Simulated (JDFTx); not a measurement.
# CuO (Pm-3m) in JDFTx: notebook

Aim: see how the results for CuO move with the level of theory and the settings. Levels: LDA, PBE, PBEsol, RPBE. Tasks: relaxation of cell and atoms.

Everything below comes from runs of JDFTx 1.7.0 (patched build). Logs are shortened: lines on timing, memory, paths and dates and some standing lists are left out, and cuts for length are marked. The log counts tension as positive stress, the text compression.

### Step 1. The crystal as given

Symmetry: Pm-3m, No. 221, cubic system. Conventional cell: a = 2.553 Å, b = 2.553 Å, c = 2.553 Å, α = 90.00°, β = 90.00°, γ = 90.00°. Cu (site symmetry m-3m) has 8 O at 2.21 Å as nearest neighbours. O (site symmetry m-3m) has 8 Cu at 2.21 Å as nearest neighbours.

Measurements of this composition are mostly on another form, of space group No. 15.

### Step 2. Relaxation of cell and atoms, LDA

CuO.in

```
lattice \
    4.8236215721     0.0000000000     0.0000000000 \
    0.0000000000     4.8236215721     0.0000000000 \
    0.0000000000     0.0000000000     4.8236215721
coords-type Cartesian
ion Cu     0.0000000000     0.0000000000     0.0000000000 1
ion O      2.4118107861     2.4118107861     2.4118107861 1

ion-species pseudo/Cu.upf
ion-species pseudo/O.upf
elec-cutoff 50 400
elec-ex-corr lda-PW
kpoint-folding 5 5 5
elec-smearing Fermi 0.0018374661
elec-n-bands 19
electronic-SCF nIterations 100 energyDiffThreshold 1e-09
electronic-minimize nIterations 30 energyDiffThreshold 1e-7
forces-output-coords Cartesian
lattice-minimize nIterations 40 energyDiffThreshold 1e-6

dump-name run.$VAR
dump End Ecomponents EigStats BandEigs Kpoints Forces Stress
```

Potentials or basis: SG15-PBE-1.2 with smoothed tails.

Run with:

```
$ jdftx -c 1 -i CuO.in -o CuO.out
```

What it wrote:

```text
*************** JDFTx 1.7.0 (patched build) ***************

Input parsed successfully to the following command list (including defaults):
[... the input with its defaults ...]

---------- Setting up symmetries ----------

Found 48 point-group symmetries of the bravais lattice
Found 48 space-group symmetries with basis
Applied RMS atom displacement 4.33008e-11 bohrs to make symmetries exact.

---------- Initializing the Grid ----------
R =
[      4.82362            0            0  ]
[            0      4.82362            0  ]
[            0            0      4.82362  ]
unit cell volume = 112.233
G =
[    1.30259          0          0  ]
[          0    1.30259          0  ]
[          0          0    1.30259  ]
Minimum fftbox size, Smin = [  44  44  44  ]
Chosen fftbox size, S = [  48  48  48  ]

---------- Initializing tighter grid for wavefunction operations ----------
R =
[      4.82362            0            0  ]
[            0      4.82362            0  ]
[            0            0      4.82362  ]
unit cell volume = 112.233
G =
[    1.30259          0          0  ]
[          0    1.30259          0  ]
[          0          0    1.30259  ]
Minimum fftbox size, Smin = [  32  32  32  ]
Chosen fftbox size, S = [  32  32  32  ]

---------- Exchange Correlation functional ----------
Initalized Slater LDA exchange.
Initalized Perdew-Wang LDA correlation.

---------- Setting up pseudopotentials ----------
Width of ionic core gaussian charges (only for fluid interactions / plotting) set to 0

Reading pseudopotential file 'pseudo/Cu.upf':
  'Cu' pseudopotential, 'PBE' functional
  WARNING: this pseudopotential is for another kind of functional than that of the calculation, 'lda-PW'.
  Generated using ONCVPSP code by D. R. Hamann
  19 valence electrons, 0 orbitals, 6 projectors, 602 radial grid points, with lMax = 2
  Core radius for overlap checks: 1.69 bohrs.

Reading pseudopotential file 'pseudo/O.upf':
  'O' pseudopotential, 'PBE' functional
  WARNING: this pseudopotential is for another kind of functional than that of the calculation, 'lda-PW'.
  Generated using ONCVPSP code by D. R. Hamann
  6 valence electrons, 0 orbitals, 4 projectors, 602 radial grid points, with lMax = 1
  Core radius for overlap checks: 1.29 bohrs.

Initialized 2 species with 2 total atoms.

Folded 1 k-points by 5x5x5 to 125 k-points.

---------- Setting up k-points, bands, fillings ----------
Reduced to 10 k-points under symmetry.
Computing the number of bands and number of electrons
Calculating initial fillings.
nElectrons:  25.000000   nBands: 19   nStates: 10

----- Setting up reduced wavefunction bases (one per k-point) -----
average nbasis = 1895.496 , ideal nbasis = 1895.260

---------- Setting up ewald sum ----------
Optimum gaussian width for ewald sums = 1.714398 bohr.
Real space sum over 1331 unit cells with max indices [  5  5  5  ]
Reciprocal space sum over 2197 terms with max indices [  6  6  6  ]

---------- Allocating electronic variables ----------
Initializing wave functions:  (No orbitals for LCAO)  bandwidth-limited random numbers

--------- Lattice Minimization ---------

Setting the auxilliary hamiltonian equal to the subspace hamiltonian.

-------- Electronic minimization -----------
Will mix electronic density at each iteration.
	FillingsUpdate:  mu: +2.011613146  nElectrons: 25.000000
	FillingsUpdate:  mu: +0.065794051  nElectrons: 25.000000
SCF: Cycle:  0   F: -172.184959896480223   dF: -5.649e+01   |Residual|: 6.015e+00   |deigs|: 4.307e+00
	FillingsUpdate:  mu: +0.171688664  nElectrons: 25.000000
SCF: Cycle:  1   F: -187.568055246406857   dF: -1.538e+01   |Residual|: 5.407e+00   |deigs|: 1.487e+00
	FillingsUpdate:  mu: +0.216100500  nElectrons: 25.000000
SCF: Cycle:  2   F: -194.658696148258969   dF: -7.091e+00   |Residual|: 2.658e+00   |deigs|: 1.705e+00
	FillingsUpdate:  mu: +0.725498396  nElectrons: 25.000000
SCF: Cycle:  3   F: -197.757595026029151   dF: -3.099e+00   |Residual|: 1.095e+00   |deigs|: 9.417e-01
	FillingsUpdate:  mu: +0.608787219  nElectrons: 25.000000
SCF: Cycle:  4   F: -198.005675909091707   dF: -2.481e-01   |Residual|: 5.346e-01   |deigs|: 9.694e-02
	FillingsUpdate:  mu: +0.572899043  nElectrons: 25.000000
SCF: Cycle:  5   F: -198.124349717721458   dF: -1.187e-01   |Residual|: 2.951e-01   |deigs|: 4.565e-02
	FillingsUpdate:  mu: +0.588093770  nElectrons: 25.000000
SCF: Cycle:  6   F: -198.123237649682920   dF: +1.112e-03   |Residual|: 1.374e-01   |deigs|: 1.449e-02
	FillingsUpdate:  mu: +0.575927264  nElectrons: 25.000000
SCF: Cycle:  7   F: -198.120064110149457   dF: +3.174e-03   |Residual|: 1.567e-01   |deigs|: 3.073e-02
	FillingsUpdate:  mu: +0.576757290  nElectrons: 25.000000
SCF: Cycle:  8   F: -198.140236037014233   dF: -2.017e-02   |Residual|: 1.056e-01   |deigs|: 1.027e-02
	FillingsUpdate:  mu: +0.591419152  nElectrons: 25.000000
SCF: Cycle:  9   F: -198.142723111175428   dF: -2.487e-03   |Residual|: 3.674e-02   |deigs|: 1.810e-02
	FillingsUpdate:  mu: +0.590284658  nElectrons: 25.000000
SCF: Cycle: 10   F: -198.143866240680694   dF: -1.143e-03   |Residual|: 2.249e-02   |deigs|: 2.239e-03
	FillingsUpdate:  mu: +0.589060628  nElectrons: 25.000000
SCF: Cycle: 11   F: -198.144449763960750   dF: -5.835e-04   |Residual|: 7.966e-03   |deigs|: 2.207e-03
	FillingsUpdate:  mu: +0.588778032  nElectrons: 25.000000
SCF: Cycle: 12   F: -198.144531581514485   dF: -8.182e-05   |Residual|: 2.952e-03   |deigs|: 1.267e-03
	FillingsUpdate:  mu: +0.588972827  nElectrons: 25.000000
SCF: Cycle: 13   F: -198.144543165327690   dF: -1.158e-05   |Residual|: 1.079e-03   |deigs|: 6.371e-04
	FillingsUpdate:  mu: +0.588999317  nElectrons: 25.000000
SCF: Cycle: 14   F: -198.144542615932579   dF: +5.494e-07   |Residual|: 1.174e-03   |deigs|: 2.811e-04
	FillingsUpdate:  mu: +0.589023223  nElectrons: 25.000000
SCF: Cycle: 15   F: -198.144544733520888   dF: -2.118e-06   |Residual|: 2.963e-04   |deigs|: 4.206e-04
	FillingsUpdate:  mu: +0.589004939  nElectrons: 25.000000
SCF: Cycle: 16   F: -198.144544789963078   dF: -5.644e-08   |Residual|: 1.230e-04   |deigs|: 3.613e-04
	FillingsUpdate:  mu: +0.588994187  nElectrons: 25.000000
SCF: Cycle: 17   F: -198.144544797913738   dF: -7.951e-09   |Residual|: 1.608e-05   |deigs|: 2.124e-04
	FillingsUpdate:  mu: +0.588996865  nElectrons: 25.000000
SCF: Cycle: 18   F: -198.144544797882730   dF: +3.101e-11   |Residual|: 1.843e-05   |deigs|: 1.885e-04
	FillingsUpdate:  mu: +0.588994586  nElectrons: 25.000000
SCF: Cycle: 19   F: -198.144544798164418   dF: -2.817e-10   |Residual|: 1.382e-05   |deigs|: 5.229e-04
	FillingsUpdate:  mu: +0.588995938  nElectrons: 25.000000
SCF: Cycle: 20   F: -198.144544798226548   dF: -6.213e-11   |Residual|: 3.324e-06   |deigs|: 2.277e-04
SCF: Converged (|Delta E|<1.000000e-09 for 2 iters).
[... 9 lines left out ...]
# Strain tensor in Cartesian coordinates:
[            0            0            0  ]
[            0            0            0  ]
[            0            0            0  ]

# Stress tensor in Cartesian coordinates [Eh/a0^3]:
[ -5.27701e-05            0            0  ]
[            0 -5.27701e-05            0  ]
[            0            0 -5.27701e-05  ]

# Ionic positions in cartesian coordinates:
ion Cu   0.000000000025000   0.000000000025000   0.000000000025000 1
ion O   2.411810786075000   2.411810786075000   2.411810786075000 1

# Forces in Cartesian coordinates:
force Cu   0.000000000000000  -0.000000000000000   0.000000000000000 1
force O  -0.000000000000000  -0.000000000000000  -0.000000000000000 1

# Energy components:
   Eewald =     -135.7121906176197967
       EH =       56.8193943422126324
     Eloc =     -130.6324201890809888
      Enl =      -62.2937806093372899
      Exc =      -20.5045878165470192
       KE =       94.1804420129772666
-------------------------------------
     Etot =     -198.1431428773952348
       TS =        0.0014019208313144
-------------------------------------
        F =     -198.1445447982265478

LatticeMinimize: Iter:   0  F: -198.144544798226548  |grad|_K:  2.127e-03

-------- Electronic minimization -----------
Will mix electronic density at each iteration.
	FillingsUpdate:  mu: +0.588995938  nElectrons: 25.000000
	FillingsUpdate:  mu: +0.587375365  nElectrons: 25.000000
SCF: Cycle:  0   F: -198.144495521793488   dF: +3.519e-05   |Residual|: 8.289e-03   |deigs|: 2.908e-04
	FillingsUpdate:  mu: +0.588529967  nElectrons: 25.000000
SCF: Cycle:  1   F: -198.144468661450816   dF: +2.686e-05   |Residual|: 7.059e-03   |deigs|: 2.068e-03
	FillingsUpdate:  mu: +0.588351596  nElectrons: 25.000000
SCF: Cycle:  2   F: -198.144543919359307   dF: -7.526e-05   |Residual|: 1.817e-03   |deigs|: 9.993e-04
	FillingsUpdate:  mu: +0.588330431  nElectrons: 25.000000
SCF: Cycle:  3   F: -198.144549035174720   dF: -5.116e-06   |Residual|: 3.124e-04   |deigs|: 1.908e-04
	FillingsUpdate:  mu: +0.588325233  nElectrons: 25.000000
SCF: Cycle:  4   F: -198.144549059656555   dF: -2.448e-08   |Residual|: 4.550e-05   |deigs|: 1.091e-05
	FillingsUpdate:  mu: +0.588326721  nElectrons: 25.000000
SCF: Cycle:  5   F: -198.144549065025188   dF: -5.369e-09   |Residual|: 2.158e-05   |deigs|: 3.814e-06
	FillingsUpdate:  mu: +0.588328547  nElectrons: 25.000000
SCF: Cycle:  6   F: -198.144549066012729   dF: -9.875e-10   |Residual|: 4.047e-06   |deigs|: 2.678e-06
	FillingsUpdate:  mu: +0.588328373  nElectrons: 25.000000
SCF: Cycle:  7   F: -198.144549066199772   dF: -1.870e-10   |Residual|: 1.709e-06   |deigs|: 9.634e-07
SCF: Converged (|Delta E|<1.000000e-09 for 2 iters).

Setting wave functions to eigenvectors of Hamiltonian
# Lattice vectors:
R =
[      4.82485            0            0  ]
[            0      4.82485            0  ]
[            0            0      4.82485  ]
unit cell volume = 112.318

# Strain tensor in Cartesian coordinates:
[  0.000254543            0            0  ]
[            0  0.000254543            0  ]
[            0            0  0.000254543  ]

# Stress tensor in Cartesian coordinates [Eh/a0^3]:
[ -4.68339e-05            0            0  ]
[            0 -4.68339e-05            0  ]
[            0            0 -4.68339e-05  ]

# Ionic positions in cartesian coordinates:
ion Cu   0.000000000025006   0.000000000025006   0.000000000025006 1
ion O   2.412424695629986   2.412424695629986   2.412424695629986 1

# Forces in Cartesian coordinates:
force Cu  -0.000000000000000  -0.000000000000000   0.000000000000000 1
force O   0.000000000000000  -0.000000000000000   0.000000000000000 1
[... 167 lines left out ...]
# Strain tensor in Cartesian coordinates:
[    0.0022442            0            0  ]
[            0    0.0022442            0  ]
[            0            0    0.0022442  ]

# Stress tensor in Cartesian coordinates [Eh/a0^3]:
[   1.2562e-07            0            0  ]
[            0   1.2562e-07            0  ]
[            0            0   1.2562e-07  ]

# Ionic positions in cartesian coordinates:
ion Cu   0.000000000025056   0.000000000025056   0.000000000025056 1
ion O   2.417223375595341   2.417223375595341   2.417223375595341 1

# Forces in Cartesian coordinates:
force Cu   0.000000000000000  -0.000000000000000  -0.000000000000000 1
force O  -0.000000000000000  -0.000000000000000  -0.000000000000000 1

# Energy components:
   Eewald =     -135.4083070840846688
       EH =       56.9994549195644709
     Eloc =     -131.1094299994793175
      Enl =      -62.2917870852460567
      Exc =      -20.4996927844541545
       KE =       94.1666041620922698
-------------------------------------
     Etot =     -198.1431578716074569
       TS =        0.0014067524775699
-------------------------------------
        F =     -198.1445646240850351

LatticeMinimize: Iter:   4  F: -198.144564624085035  |grad|_K:  5.097e-06  alpha:  1.000e+00  linmin:  1.000e+00
LatticeMinimize: Converged (|Delta F|<1.000000e-06 for 2 iters).

Dumping 'run.eigStats' ...
	eMin: -3.556637 at state 0 ( [ +0.000000 +0.000000 +0.000000 ] spin 0 )
	HOMO: +0.582761 at state 4 ( [ +0.000000 +0.200000 +0.400000 ] spin 0 )
	mu  : +0.583130
	LUMO: +0.583785 at state 9 ( [ +0.400000 +0.400000 +0.400000 ] spin 0 )
	eMax: +1.536813 at state 4 ( [ +0.000000 +0.200000 +0.400000 ] spin 0 )
	HOMO-LUMO gap: +0.001024
	Optical gap  : +0.037514 at state 9 ( [ +0.400000 +0.400000 +0.400000 ] spin 0 )
Done!
```

It took 18 s on 1 thread of Intel Xeon 6975P-C (Granite Rapids), shared host; peak memory 0.07 GiB.

Results:

```yaml
Free_energy: -5391.7883 eV
Relaxed_volume: 8.37 Å³/atom
Relaxed_cell: a = 2.558 Å, b = 2.558 Å, c = 2.558 Å, α = 90.00°, β = 90.00°, γ = 90.00°
Space_group_after_relaxing_to_0.05_Å: Pm-3m (No. 221)
Energy_gained_by_relaxing: 0.3 meV/atom
Ionic_steps: 5
Pressure_after_relaxing: 0.0 GPa
Band_gap_on_the_k_mesh: none (metal or under the smearing width)
```

The path:
```tsv
step	energy change (eV)	largest force (eV/Å)	pressure (GPa)	volume (Å³)
1	0.0000	0.0000	1.55	16.63
2	-0.0001	0.0000	1.38	16.64
3	-0.0005	0.0000	0.02	16.74
4	-0.0005	0.0000	0.01	16.74
5	-0.0005	0.0000	0.00	16.74
```

Final structure:
```cif
data_structure
_symmetry_space_group_name_H-M 'P 1'
_symmetry_Int_Tables_number 1
_cell_length_a 2.5583
_cell_length_b 2.5583
_cell_length_c 2.5583
_cell_angle_alpha 90.000
_cell_angle_beta 90.000
_cell_angle_gamma 90.000
_cell_volume 16.74
loop_
_atom_site_label
_atom_site_type_symbol
_atom_site_fract_x
_atom_site_fract_y
_atom_site_fract_z
_atom_site_occupancy
Cu1 Cu 0.00000 0.00000 0.00000 1
O1 O 0.50000 0.50000 0.50000 1
```

Caveat: the k mesh is coarse (spacing up to 0.49 Å⁻¹), so the values aren't converged; the potentials were made for another functional, which shifts forces and pressure; an odd number of electrons without spin polarisation forces a metal; a magnetic or distorted state may lie lower; the run has no spin polarisation; semilocal functionals often make such compounds metallic where correlation or magnetic order opens a gap, which also shifts bond lengths. With open d or f shells a metallic result of LDA can be an artefact of self-interaction; +U or a hybrid may open a gap.

### Step 3. Relaxation of cell and atoms, PBE

CuO.in, as its differences from that of step 2:

```diff
@@ -11,3 +11,3 @@
 elec-cutoff 50 400
-elec-ex-corr lda-PW
+elec-ex-corr gga-PBE
 kpoint-folding 5 5 5
@@ -21,2 +21,2 @@
 dump-name run.$VAR
-dump End Ecomponents EigStats BandEigs Kpoints Forces Stress
+dump End Ecomponents EigStats BandEigs Kpoints Forces Stress ElecDensity KEdensity
```

Potentials or basis: SG15-PBE-1.2 with smoothed tails.

Run with:

```
$ jdftx -c 1 -i CuO.in -o CuO.out
```

Run time: 29 s. Hardware: 1 thread of Intel Xeon 6975P-C (Granite Rapids), shared host; peak memory 0.08 GiB.

It converged, with:

```
Free energy                            : -5401.5409 eV
Relaxed volume                         : 9.16 Å³/atom
Relaxed cell                           : a = 2.636 Å, b = 2.636 Å, c = 2.636 Å, α = 90.00°, β = 90.00°, γ = 90.00°
Space group after relaxing (to 0.05 Å) : Pm-3m (No. 221)
Energy gained by relaxing              : 49.5 meV/atom
Ionic steps                            : 7
Pressure after relaxing                : 0.0 GPa
Band gap on the k mesh                 : none (metal or under the smearing width)
```

Step by step:
| step | energy change (eV) | largest force (eV/Å) | pressure (GPa) | volume (Å³) |
| --- | --- | --- | --- | --- |
| 1 | 0.0000 | 0.0000 | 20.71 | 16.63 |
| 2 | -0.0206 | 0.0000 | 18.10 | 16.80 |
| 3 | -0.0973 | 0.0000 | 2.35 | 18.07 |
| 4 | -0.0990 | 0.0000 | 0.41 | 18.27 |
| 5 | -0.0991 | 0.0000 | 0.05 | 18.31 |
| 6 | -0.0991 | 0.0000 | 0.02 | 18.31 |
| 7 | -0.0991 | 0.0000 | -0.01 | 18.31 |

Final structure:
```yaml
crystal:
  lattice:
    - [2.63582, 0.00000, 0.00000]
    - [0.00000, 2.63582, 0.00000]
    - [0.00000, 0.00000, 2.63582]
  atoms:
    - { symbol: Cu, position: [0.00000, 0.00000, 0.00000] }
    - { symbol: O, position: [0.50000, 0.50000, 0.50000] }
```

Levels at points of the mesh, in eV from the Fermi level:
```csv
k point,band 11,band 12,band 13,band 14,band 15,band 16
"(0.00, 0.00, 0.00)",-1.62,-1.62,-1.62,0.72,15.69,15.69
```

Caveat: the k mesh is coarse (spacing up to 0.49 Å⁻¹), so the values aren't converged; the plane waves are those of the starting cell, so after so large a change of volume the result is rough; an odd number of electrons without spin polarisation forces a metal; a magnetic or distorted state may lie lower; the run has no spin polarisation; semilocal functionals often make such compounds metallic where correlation or magnetic order opens a gap, which also shifts bond lengths. With open d or f shells a metallic result of PBE can be an artefact of self-interaction; +U or a hybrid may open a gap.

### Step 4. Relaxation of cell and atoms, PBEsol

CuO.in, as its differences from that of step 3:

```diff
@@ -11,3 +11,3 @@
 elec-cutoff 50 400
-elec-ex-corr gga-PBE
+elec-ex-corr gga-PBEsol
 kpoint-folding 5 5 5
```

Run with:

```
$ jdftx -c 1 -i CuO.in -o CuO.out
```

It took 24 s on 1 thread of Intel Xeon 6975P-C (Granite Rapids), shared host; peak memory 0.08 GiB.

The run converged. Its results:

* Free energy: -5394.7877 eV
* Relaxed volume: 8.70 Å³/atom
* Relaxed cell: a = 2.591 Å, b = 2.591 Å, c = 2.591 Å, α = 90.00°, β = 90.00°, γ = 90.00°
* Space group after relaxing (to 0.05 Å): Pm-3m (No. 221)
* Energy gained by relaxing: 11.7 meV/atom
* Ionic steps: 6
* Pressure after relaxing: 0.0 GPa
* Band gap on the k mesh: none (metal or under the smearing width)

The path:
| step | energy change (eV) | largest force (eV/Å) | pressure (GPa) | volume (Å³) |
| --- | --- | --- | --- | --- |
| 1 | 0.0000 | 0.0000 | 10.14 | 16.63 |
| 2 | -0.0049 | 0.0000 | 8.91 | 16.71 |
| 3 | -0.0231 | 0.0000 | 0.89 | 17.33 |
| 4 | -0.0233 | 0.0000 | 0.09 | 17.39 |
| 5 | -0.0233 | 0.0000 | 0.02 | 17.40 |
| 6 | -0.0233 | 0.0000 | 0.00 | 17.40 |

Final structure:
```
Cu O
1.0
     2.59134    0.00000    0.00000
     0.00000    2.59134    0.00000
     0.00000    0.00000    2.59134
Cu O
1 1
Cartesian
  0.0000 0.0000 0.0000
  1.2957 1.2957 1.2957
```

Levels at points of the mesh, in eV from the Fermi level:
| k point | band 9 | band 10 | band 11 | band 12 | band 13 | band 14 | band 15 | band 16 | band 17 | band 18 |
| --- | --- | --- | --- | --- | --- | --- | --- | --- | --- | --- |
| (0.00, 0.00, 0.00) | -2.05 | -2.05 | -1.73 | -1.73 | -1.73 | 0.77 | 15.71 | 15.71 | 20.11 | 20.11 |

Caveat: the k mesh is coarse (spacing up to 0.49 Å⁻¹), so the values aren't converged; the potentials were made for another functional, which shifts forces and pressure; an odd number of electrons without spin polarisation forces a metal; a magnetic or distorted state may lie lower; the run has no spin polarisation; semilocal functionals often make such compounds metallic where correlation or magnetic order opens a gap, which also shifts bond lengths.

(Part 1 of 2 ends here.)
